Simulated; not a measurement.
**Stability checks on a candidate for MgI2**

The cell was found from a structure generator's guess, not taken from experiment.

Theory: DFT PBE, scalar-relativistic, plane waves, PAW. Settings of the last relaxation (3-atom cell): 420 eV, 6×6×4 k points, Gaussian smearing of 0.02 eV, no spin polarisation.

```yaml
crystal:
  lattice:
    - [4.39832, 0.00000, 0.00000]
    - [0.00000, 4.39832, 0.00000]
    - [0.00000, 0.00000, 7.35030]
  atoms:
    - { symbol: Mg, position: [0.00000, 0.00000, 0.50000] }
    - { symbol: I, position: [0.00000, 0.50000, 0.27106] }
    - { symbol: I, position: [0.50000, 0.00000, 0.72894] }
```

Formation energies are uncorrected and refer to the elements' standard structures at the same level.

**Question.** These tests were run: energy against the elements; phonons on a 2×2×1 q mesh. What do they show?

**Answer.**

| test | result |
| --- | --- |
| energy against the elements | −1.028 eV/atom |
| phonons on a 2×2×1 q mesh | no imaginary mode on the mesh, but the interpolation dips to 15i cm⁻¹ between its points |

It fails none of these tests outright. Whether a mixture of other phases lies lower isn't tested here. Undecided within the accuracy: phonons on a 2×2×1 q mesh.

Weakly bound directions are ill-defined at this level, which has no dispersion term. Spin–orbit coupling, which can matter for I, is left out. The reference form of I is held partly by dispersion forces, which this level lacks. The run for the phonons used a 6×6×4 k mesh.

Wall times, where recorded: PBE single point (3 atoms), 6 s; PBE cell relaxation (3 runs, 3 atoms), 24 to 86 s each; PBE phonon run, 8.2 min. They ran on one thread of Arm Neoverse V1. Launch command: `dft run input.yaml --threads 1 --pin off --max-ram 2048MiB --backend cpu --events-out ev --progress --plain --runs-dir out`. This isn't a like-for-like benchmark. The hosts were shared with other jobs. The program was a development build.
